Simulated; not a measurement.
Crystal: CuO.

```
CELL_PARAMETERS angstrom
0.00000 2.32725 2.32725
2.32725 0.00000 2.32725
2.32725 2.32725 0.00000
ATOMIC_POSITIONS crystal
Cu 0.00000 0.00000 0.00000
O 0.25000 0.25000 0.25000
```

Measurements of this composition are mostly on another form, of space group No. 15.

Below is the output of the program for this cell. Logs are shortened: lines on timing, memory, paths and dates and some standing lists are left out, and cuts for length are marked.

```text
Warning: RAYON_NUM_THREADS=2 ignored (pool sized by the plan → 2); use --threads N
Engine: dft, aarch64-unknown-linux-gnu
Pseudopotentials: kind: paw
Pseudopotential: Cu, paw, valence charge 19, recommended cutoff 420 eV (normal), Cu.paw
Pseudopotential: O, paw, valence charge 6, recommended cutoff 420 eV (normal), O.paw
Functional definition: SPW92
  exchange = slater_x
  correlation = pw_c
Crystal: 2 atoms, lattice volume = 25.209 Å³
Basis set: ecut = 420 eV, 531 PW (Γ)
Bands: 17, of which v1, the nominal top of the filled ones, is band 13 counted from 1 (12 counted from 0)
Symmetry: 24 space group operations
Space group: F-43m (ITA 216), of the structure as read, at distance tolerance 2.9e-5 Å
k-points: 47 of 1000 (time reversal used)
Non-local potential: Cu, projectors of the file, l = 0: 3, l = 1: 2, l = 2: 3, l = 3: 1
Non-local potential: O, projectors of the file, l = 0: 2, l = 1: 2, l = 2: 1
PAW form: soft (Blöchl's): semilocal exchange-correlation on the pseudo side does not see the compensation charge
PAW frozen core: Cu, regenerated for the run's functional, and the local potential with it (the file was generated under x = pbe(κ = 0.804, μ = 0.2195149727645171), c = pbe(β = 0.06672455060314922))
PAW frozen core: O, regenerated for the run's functional, and the local potential with it (the file was generated under x = pbe(κ = 0.804, μ = 0.2195149727645171), c = pbe(β = 0.06672455060314922))
PAW one-centre angular grid: Cu, 590 points (default); XC on 64 Gauss nodes
PAW one-centre angular grid: O, 110 points (default); XC on 64 Gauss nodes
Initial density: superposition of atomic densities (neutral atoms: chi_scale 0, normalization atom), corrected by the library's trained network
Initial wavefunctions: pseudopotential atomic-orbital guess
Functional: x = slater, c = lda
SCF iter   1: F=—  HF=-7109.065519 eV  |F-HF|=—  |Δ(HF+E_count)|=         —  Δρ=2.20e-2  dr2=7.53e-2  ethr=1.77e-3  ⟨swp⟩=5.9  Hψ=3596  notcnv=0
preconditioner: auto → LDOS  [metal: Δε(μ)=0.034 eV  Ē_g=13.025 eV  σ=0.050 eV  W_gap=0.17  n_scr=14 (ndim 8)  ℏωp=30.5 eV  f_vac=0.108  D(μ)=2.82/eV (n_scr^D=50)  β→1.0]
SCF iter   2: F=—  HF=-7109.076125 eV  |F-HF|=—  |Δ(HF+E_count)|=   1.06e-2  Δρ=2.60e-2  dr2=8.21e-2  ethr=3.01e-4  ⟨swp⟩=2.1  Hψ=1984  notcnv=0
SCF iter   3: F=—  HF=-7109.043995 eV  |F-HF|=—  |Δ(HF+E_count)|=   3.21e-2  Δρ=3.39e-3  dr2=1.24e-3  ethr=3.01e-4  ⟨swp⟩=2.3  Hψ=1391  notcnv=0
SCF iter   4: F=—  HF=-7109.043563 eV  |F-HF|=—  |Δ(HF+E_count)|=   4.32e-4  Δρ=2.95e-4  dr2=1.40e-5  ethr=4.96e-6  ⟨swp⟩=2.2  Hψ=1342  notcnv=0
SCF iter   5: F=—  HF=-7109.043564 eV  |F-HF|=—  |Δ(HF+E_count)|=   1.07e-6  Δρ=3.58e-5  dr2=1.51e-7  ethr=5.59e-8  ⟨swp⟩=2.4  Hψ=1174  notcnv=0
SCF iter   6: F=—  HF=-7109.043564 eV  |F-HF|=—  |Δ(HF+E_count)|=   1.29e-7  Δρ=5.04e-5  dr2=4.53e-7  ethr=4.00e-10  ⟨swp⟩=5.0  Hψ=3413  notcnv=0
[... 100 lines left out ...]
Entropy (-TS):   -0.019906 eV (-9.953 meV/atom)
Fermi energy:    10.862536 eV
--- Per-component energies (eV) ---
  E_band       = -452.482592
  E_kinetic    = 470.682167
  E_local      = -5009.786425  (includes V_loc(G=0)·N_el)
  E_nonlocal   = 444.845806
  E_hartree    = 2166.043154
  E_xc         = -160.222780
  E_vxc        = -206.989182  (∫ρ·V_xc dr)
  E_paw        = -1737.652820  (= ΣΔE_a)
  E_vpaw       = -483.323760  (= ΣTr[D̂ρ^β])
  E_aug_tail   = 0.002462  (compensation charges beyond the density's cutoff)
  E_ewald      = -3283.788554
  E_core_change = 0.546582  (= ΣΔE_core)
  E_smearing   = -0.019906  (= −TS)
  E_closure    = 0.000000  (closes the sum)
  Σ components = -7109.350314   (vs F -7109.350314, Δ=0.00e0)
--- Forces (eV/Å), atoms counted from 1 ---
  atom   1  Cu    -0.00000000    -0.00000000    -0.00000000
  atom   2  O      0.00000000     0.00000000     0.00000000
  max |Σ_I F_I| component: 1.16e-16 eV/Å
--- Stress (GPa, compression-positive) ---
       -0.015959      -0.000000      -0.000000
       -0.000000      -0.015959      -0.000000
       -0.000000      -0.000000      -0.015959
  P = ⅓ Tr σ = -0.0160 GPa (-0.160 kbar)
--- Band table (eV; the first three rows and the last of 47) ---
  k-point 0: bands = ["-100.6409", "-58.4591", "-58.4591", "-58.4591", "-8.4879", "5.3148", "5.3148", "5.3148", "8.5789", "8.5789", "11.7694", "11.7694", "11.7694", "11.8897", "25.5144", "25.5144", "25.5144"]
  k-point 1: bands = ["-100.6408", "-58.4602", "-58.4593", "-58.4593", "-8.4128", "5.1405", "5.3502", "5.3502", "8.5653", "8.5653", "11.2273", "11.6971", "11.6971", "12.6176", "24.5652", "25.6191", "25.6191"]
  k-point 2: bands = ["-100.6406", "-58.4630", "-58.4597", "-58.4597", "-8.2111", "4.7571", "5.4387", "5.4387", "8.5493", "8.5493", "10.5286", "11.4958", "11.4958", "13.7704", "22.7515", "25.7345", "25.7345"]
  k-point 46: bands = ["-100.6399", "-58.4681", "-58.4656", "-58.4635", "-7.3909", "4.5909", "5.4379", "6.1267", "8.2045", "8.5095", "8.9936", "9.2800", "10.1680", "18.3298", "21.3534", "22.0719", "23.4953"]
--- Relaxed structure (6 steps of the walk, 6 accepted, 2 SCFs on fresh bases) ---
  F+E_penalty+E_count = -7109.35031353 eV   max|allowed force component| = 9.021e-17 eV/Å   (the final SCF, on the basis selected at the relaxed cell)
  cell:  # Å, volume = 21.1760 Å³
    - [-1.9106556488567623e-34, 2.195858921052809, 2.195858921052809]
    - [2.195858921052809, -2.07635942488995e-33, 2.195858921052809]
    - [2.195858921052809, 2.195858921052809, -2.4330354708001976e-33]
  atoms:
    - { symbol: Cu, position: [1.965443442801197e-34, -7.75832937947841e-35, -1.9826841747555935e-34] }
    - { symbol: O, position: [0.25, 0.25, 0.25] }
```

Problem. What input gives this log?

Solution. Relaxation of cell and atoms with LDA, no spin polarisation. The files as run (others can give the same):

input.yaml
```yaml
crystal:
  lattice:
    - [0.0, 2.32725273, 2.32725273]
    - [2.32725273, 0.0, 2.32725273]
    - [2.32725273, 2.32725273, 0.0]
  atoms:
    - { symbol: Cu, position: [0.0, 0.0, 0.0] }
    - { symbol: O, position: [0.25, 0.25, 0.25] }
hamiltonian:
  xc: lda
  pseudopotentials: { kind: paw }
kpoints:
  mp_grid: { grid: [10, 10, 10] }
scf:
  occupations: { method: fermi_dirac, width: 0.05 }
output:
  forces: true
  stress: true
  eigenvalues: true
relax:
  f_tol: 0.01
  max_steps: 40
  cell: { stress_tol: 0.05 }
```

Potentials or basis: built-in PAW.
The run is started by
```sh
$ dft run input.yaml --threads 2 --pin off --max-ram 5632MiB --backend cpu --events-out ev --progress --plain --runs-dir out
```

Caveat: the volume moved by over 15 %; the plane-wave basis is chosen anew once the cell has moved, so the energies of steps on either side of that aren't comparable; the pressure holds a Pulay correction of +0.9 GPa for the finite cutoff; an odd number of electrons without spin polarisation forces a metal; a magnetic or distorted state may lie lower; the run has no spin polarisation; semilocal functionals often make such compounds metallic where correlation or magnetic order opens a gap, which also shifts bond lengths; the PAW data sets come from PBE, with cores solved anew for the run's functional, which leaves a small shift of forces and pressure.

Cost: the LDA cell relaxation behind this (2 atoms in its input) needed 10 s of wall time on 2 threads of Arm Neoverse V1, with a peak memory of 0.31 GiB. The host was shared, and the program was a development build.
